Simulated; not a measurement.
## Charge transition levels of Ba started on a Si site in α-quartz SiO2

Supercell of 72 atoms (a = 9.902 Å, b = 9.902 Å, c = 10.886 Å, α = 90.00°, β = 90.00°, γ = 120.00°), the single k point (¼, ¼, ¼) without its symmetry partners, the program with PAW and plane waves, without spin–orbit coupling. Each charge state was relaxed with PBEsol; other functionals are single points on PBEsol atoms unless said otherwise; where several starts ran, each row takes the lowest. The valence top and gap of the host come from its small cell on a dense mesh, with the band extrema sought between the mesh points, lined up by the mean potential. Energies hold the monopole and alignment terms (assumed dielectric constant 4.5) and put the Fermi level at the host's valence top.

PBEsol (host gap 5.72 eV):

```
charge  energy less that of q = +1 (eV)  moment (μB)  nearest atoms to the placed atom or the middle of the vacant sites (Å)
    +1                            0.000          1.0                                          O 2.16, O 2.16, O 2.47, O 2.49
     0                            0.586  0 (no spin)                                          O 2.23, O 2.23, O 2.44, O 2.44
    −1                            1.893          1.0                                          O 2.32, O 2.32, O 2.43, O 2.43
    −2                            4.783  0 (no spin)                                          O 2.38, O 2.39, O 2.41, O 2.41
```

(1) Where do the PBEsol transition levels lie? A level (q/q′) is [E(q′) − E(q)]/(q − q′).

HSE06 (atoms relaxed with HSE06) (host gap 7.67 eV):

| charge | energy less that of q = −1 (eV) | moment (μB) | nearest atoms to the placed atom or the middle of the vacant sites (Å) |
| --- | --- | --- | --- |
| −1 | 0.000 | 1.0 | O 2.28, O 2.28, O 2.37, O 2.37 |
| −2 | 3.294 | 0 (no spin) | O 2.38, O 2.39, O 2.41, O 2.41 |

(2) Where do the HSE06 (atoms relaxed with HSE06) transition levels lie? A level (q/q′) is [E(q′) − E(q)]/(q − q′).

HSE06 (host gap 7.67 eV):

| charge | energy less that of q = +1 (eV) | moment (μB) | nearest atoms to the placed atom or the middle of the vacant sites (Å) |
| --- | --- | --- | --- |
| +1 | 0.000 | 1.0 (absolute 3.0) | O 2.16, O 2.16, O 2.47, O 2.49 |
| −2 | 7.514 | 0 (no spin) | O 2.39, O 2.39, O 2.41, O 2.41 |

(3) Where do the HSE06 transition levels lie? A level (q/q′) is [E(q′) − E(q)]/(q − q′).

Semilocal functionals tend to spread a hole or an electron that a hybrid traps, and a hybrid on PBEsol atoms lacks the distortion that traps it.

Each state relaxed from few starts and may have missed a lower structure; the structure can change with the charge, also beyond the atoms listed.

The alignment term reaches 0.60 eV here, and the levels are uncertain by a good part of that.

## Answers

(1) Among the charges computed, from the valence top: (+1/0) at 0.59 eV; (0/−1) at 1.31 eV; (−1/−2) at 2.89 eV.

(2) Among the charges computed, from the valence top: (−1/−2) at 3.29 eV.

(3) Among the charges computed, from the valence top: (+1/−2) at 2.50 eV, across charges that are missing here (it is a level only if those are never the lowest).

Ba on the Si site behaves as a deep double acceptor. Ba²⁺ supplies two electrons fewer than Si⁴⁺ needs, so the −2 state corresponds to filled O 2p shells, and the less negative states carry holes. These holes probably sit in lone-pair states of the neighbouring oxygens, which lie well above the valence top because Ba²⁺ attracts their electrons less than Si⁴⁺ would. The (−1/−2) level falls near mid-gap in PBEsol and somewhat below it in HSE06, too deep for useful p-type conduction.

The two shortest Ba–O distances grow as electrons are added, and at −2 the four listed distances are nearly equal. They remain short for Ba–O, a sign of the strain of a large ion in a small site. The neutral state's pairing is imposed; a lower triplet would move (+1/0) down and (0/−1) up. The levels don't show that Ba prefers this site, and its usual role in silicates is that of a network modifier.

Cost: 20 of the runs behind this took 1.1 s to 23 min of wall time each (median 26 s), on 2 to 8 threads of Arm Neoverse V2 (where recorded), plus one NVIDIA GB200 or GB300 GPU for 12 of the runs. For example: PBEsol single point (5 runs), 1.1 to 27 s each on 7 to 8 threads, plus one NVIDIA GB300 GPU for 2 of the runs; PBEsol relaxation (2 runs, 72 atoms), 19 to 38 s each on one NVIDIA GB200 or GB300 GPU, with 8 threads; HSE06 single point (7 runs), 3.9 s to 23 min each on 2 to 8 threads, plus one NVIDIA GB200 or GB300 GPU for 3 of the runs; HSE06 relaxation (4 runs, 72 atoms), 25 s to 4.6 min each on 7 to 8 threads, plus one NVIDIA GB200 or GB300 GPU for 3 of the runs. Each time covers all that its run computed. Some machines were shared, and the program was a development build.
